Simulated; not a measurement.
**GdSe in the antiNiAs structure**

Computed with an electronic-structure code (plane waves, PAW, 420 eV cutoff): PBE+U (U_eff = 6 eV on Gd 4f), scalar-relativistic, collinear spin, 8×8×4 k-mesh, Gaussian smearing of 0.05 eV. The datasets are the program's generated set soft_2.

```yaml
crystal:
  lattice:
    - [3.98844, 0.00000, 0.00000]
    - [-1.99422, 3.45409, 0.00000]
    - [0.00000, 0.00000, 7.32851]
  atoms:
    - { symbol: Gd, position: [0.33333, 0.66667, 0.25000] }
    - { symbol: Gd, position: [0.66667, 0.33333, 0.75000] }
    - { symbol: Se, position: [0.00000, 0.00000, 0.00000] }
    - { symbol: Se, position: [0.00000, 0.00000, 0.50000] }
```

This is a trial structure; measured cells of the compound in the Crystallography Open Database are in space group Fm-3m (rock salt).

Magnetic state: antiferromagnetic, site spin moments Gd -7.24, 7.24 μB.

At this volume the pressure is -0.08 GPa.

Path: Γ–M–K–Γ–A–L–H–A | L–M | H–K, with Γ = (0.000, 0.000, 0.000), M = (0.500, 0.000, 0.000), K = (0.333, 0.333, 0.000), A = (0.000, 0.000, 0.500), L = (0.500, 0.000, 0.500), H = (0.333, 0.333, 0.500) in reciprocal vectors of the calculation's cell.

**Question.** Is it a metal or an insulator, and if it has a gap, where are the band edges on this path?

**Answer.** A metal: bands cross the Fermi level.

Bands as a text map, energy in eV from the Fermi level (dashes), each leg drawn with the same width, + spin up, o spin down, # both:
```
  5.57 |  # # ######### #               ##    ##      #      ######  ######
  5.14 | #   ##  ##  ###    #            ## ###       #     ####     ######
  4.71 |# ### #### #   ##    #         # ###########      ### ############ 
  4.29 | #   # #### ### ##### ##        ####    ### ####  ##########     ##
  3.86 |####################### #     ## #######   # ###  ###  ####      ##
  3.43 | ####       #### #  # #####   ### ######## ###### #####        ####
  3.00 |  ############### ##     ######### ################################
  2.57 |###################################################################
  2.14 |###################################################################
  1.71 |######### ###### ### ######### ##       ##########     ######## ###
  1.29 | ### ########   # ###   ########         ##   ####       #####     
  0.86 |### #        ####  ########  ##        ##  #   ##     ###     #####
  0.43 |##               #  ##### #### ########     ### ######             
  0.00 |-###----------#---###---##----#---------####---#-----------########
 -0.43 |            ## #       #       #      ##    ###                    
 -0.86 |####       #    #######         ######            ####             
 -1.29 |    ##   ##                                           ##           
 -1.71 |      ###                                               ###        
 -2.14 |                                                                   
 -2.57 |####               ####                                            
 -3.00 |##  #######     ###  ####                               ###        
 -3.43 |########## #####  ###############              ###  #######     ###
 -3.86 | # ##     #     ### #    #   ## #######     ##### #####      ###   
 -4.29 |  # ########     # #      #    ##    ######## ##   ## #########    
 -4.71 |   # #     ######          ##########################      ### ####
 -5.14 |    ############  #         ######          ######  #######   #####
 -5.57 |            ## ###         #      ###########     ###      #####   
 -6.00 |   ####  ###      #      ##                          ####          
        Γ      M      K      Γ      A      L      H      AL       MH      K
```

Scalar-relativistic only: spin–orbit splittings of the heavy atoms' levels are missing. The run wasn't fully tested for a lower electronic state. Site moments are of spin, integrated over atomic spheres.

The run behind this (4 atoms in its input, 2 SCF iterations) took 2 min of wall time on 2 threads of Arm Neoverse V2, with a peak memory of 1.3 GiB. The command was `dft run input.yaml --threads 2 --pin off --max-ram 2662MiB --backend cpu --events-out ev --progress --plain --runs-dir out`. The host was shared with other jobs. The program was a development build.
